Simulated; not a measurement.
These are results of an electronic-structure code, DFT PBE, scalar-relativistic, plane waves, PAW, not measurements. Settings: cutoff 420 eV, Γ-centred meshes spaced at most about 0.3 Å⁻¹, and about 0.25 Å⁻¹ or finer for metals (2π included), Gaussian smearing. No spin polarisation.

Each guess is relaxed in cell and atoms at zero pressure, on a coarse mesh first where it starts far from rest and then on a converged one. The steps can't lower the symmetry of the start, but it can rise. Energies are static (0 K, no zero-point motion).

Two unrelaxed guesses for Al₄Pt:

A.

```
Al Pt
1.0
    -2.65498    2.65498    2.65498
     2.65498   -2.65498    2.65498
     2.65498    2.65498   -2.65498
Al Pt
4 1
Direct
  0.50000 0.50000 0.50000
  0.50000 0.00000 0.00000
  0.00000 0.00000 0.50000
  0.00000 0.50000 0.00000
  0.00000 0.00000 0.00000
```

B.

```
Al Pt
1.0
     0.00000    3.74179    3.74179
     3.74179    0.00000    3.74179
     3.74179    3.74179    0.00000
Al Pt
4 1
Direct
  0.64000 0.12000 0.12000
  0.12000 0.12000 0.12000
  0.12000 0.64000 0.12000
  0.12000 0.12000 0.64000
  0.00000 0.00000 0.00000
```

Problem. Where do they end, and which end is lower?

Solution. A ends lower, by 0.60 eV/atom. A: Im-3m at 15.0 Å³/atom → Im-3m at 19.6 Å³/atom; B: F-43m at 21.0 Å³/atom → F-43m at 39.6 Å³/atom. Counting all near atoms (those within 1.25 times the shortest distance at each site; a plus sign parts nearer from farther groups), the end of A has Al 2+6, Pt 8 and the end of B has Al 1+3, Pt 4. End of A. Conventional cell: a = 5.811 Å. Around Al lie 2 Pt at 2.52 Å and 6 Al at 2.91 Å; Pt has 8 Al at 2.52 Å. End of B. Conventional cell: a = 9.254 Å. Al has 1 Pt at 2.35 Å and 3 Al at 2.70 Å; around Pt lie 4 Al at 2.35 Å.

Ends held by symmetry can be saddle points. Neither end is the lowest form computed: that has space group P-6m2 (No. 187) and lies 98 meV/atom below the better end. These runs have no spin–orbit coupling, which can matter for Pt. Some candidate types were left out of the draw beforehand, so a known form may be missing.
